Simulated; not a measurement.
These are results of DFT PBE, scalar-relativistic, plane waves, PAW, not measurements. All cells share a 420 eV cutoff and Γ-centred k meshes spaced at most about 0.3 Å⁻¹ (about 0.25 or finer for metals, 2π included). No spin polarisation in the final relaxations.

All energies are static (0 K, no zero-point motion).

Two relaxed structures of CdS₃:

A.

```xyz
4
Lattice="4.7970 0.0000 0.0000 -2.3985 4.1543 0.0000 0.0000 0.0000 4.9768" Properties=species:S:1:pos:R:3 pbc="T T T"
Cd    0.0000    0.0000    2.4884
S     0.0000    0.0000    0.0000
S     0.0000    2.7696    2.4884
S     2.3985    1.3848    2.4884
```

B.

```xyz
8
Lattice="6.9356 0.0000 0.0000 -3.4678 6.0064 0.0000 0.0000 0.0000 6.7301" Properties=species:S:1:pos:R:3 pbc="T T T"
Cd    0.0000    4.0043    5.0475
Cd    3.4678    2.0021    1.6825
S     0.0000    2.7937    1.6825
S     1.0484    4.6096    1.6825
S    -1.0484    4.6096    1.6825
S     3.4678    3.2127    5.0475
S     2.4194    1.3968    5.0475
S     4.5162    1.3968    5.0475
```

Question: Which form is favoured at zero pressure, and by what margin per atom?

Answer: B is lower, by 273 meV/atom. A has the anti-Li3N type, space group P6/mmm (No. 191), 24.8 Å³/atom and no gap on its mesh; B has space group P6_3/mmc (No. 194), 35.0 Å³/atom and a gap of 0.94 eV. Counting S atoms around Cd (those within 1.25 times the shortest such distance or 1.15 times the sum of covalent radii; a plus sign parts nearer from farther groups; the shortest distance is added where it is long for a bond), A has Cd 2+6 and B has Cd 12 from 3.6 Å. B holds S–S units of three or more atoms (shortest 2.10 Å); in A the shortest S–S distance is 2.77 Å. The lower one is the more open, so pressure narrows the difference. Even the lower one lies +0.49 eV/atom against the reference forms of the elements (uncorrected), so neither is stable at this level. In A, around Cd lie 2 S at 2.49 Å and 6 S at 2.77 Å; S on a site of symmetry 6/mmm has 2 Cd at 2.49 Å; S on a site of symmetry -6m2 has 3 Cd at 2.77 Å and 3 S at 2.77 Å. In B, Cd has 12 S at 3.56–3.58 Å (long contacts); S is surrounded by 2 S at 2.10 Å and 4 Cd at 3.56–3.58 Å. Both come from invented guesses. A third cell relaxed alike, in P6_3/mmc, lies 118 meV/atom below the lower of the two.

Weakly bound directions are ill-defined at this level, which has no dispersion term (P6_3/mmc), and this can change margins and order among such cells. Kohn–Sham gaps at this level usually fall short of measured ones. A magnetic state wasn't ruled out in cells without spin, among them P6/mmm. Cells relaxed within their symmetry can be saddle points.

The preference for B reflects sulfur catenation rather than better Cd–S bonding. In A, Cd can supply only two electrons to three sulfurs that form no normal S–S bonds, so the S 3p shell stays incompletely filled, consistent with the absence of a gap. B instead closes S₃ triangles with near-single bonds at 2.10 Å, but leaves Cd without a normal bond to sulfur.

A neutral S₃ ring satisfies sulfur's valence, whereas two added electrons would enter S–S antibonding orbitals and tend to open it. The intact ring and long Cd–S contacts therefore suggest nearly neutral Cd with its 5s pair retained, not a Cd²⁺ polysulfide. This would account for both the gap and the positive energy against the elements, since B forgoes the polar Cd–S bonding that makes CdS stable.

The 273 meV/atom thus ranks two unfavourable bonding patterns, and the lower third cell excludes B as the ground state. Decomposition into CdS and sulfur, the more demanding test for this composition, isn't evaluated.

Cost: 3 of the runs behind this (PBE cell relaxation; inputs of 4 to 8 atoms) took 77 s to 2.5 min of wall time each, on one thread of Arm Neoverse N1. Launch command: `dft run input.yaml --threads 1 --pin off --max-ram 2560MiB --backend cpu --events-out ev --progress --plain --runs-dir out`. The hosts were shared, and the program was a development build.
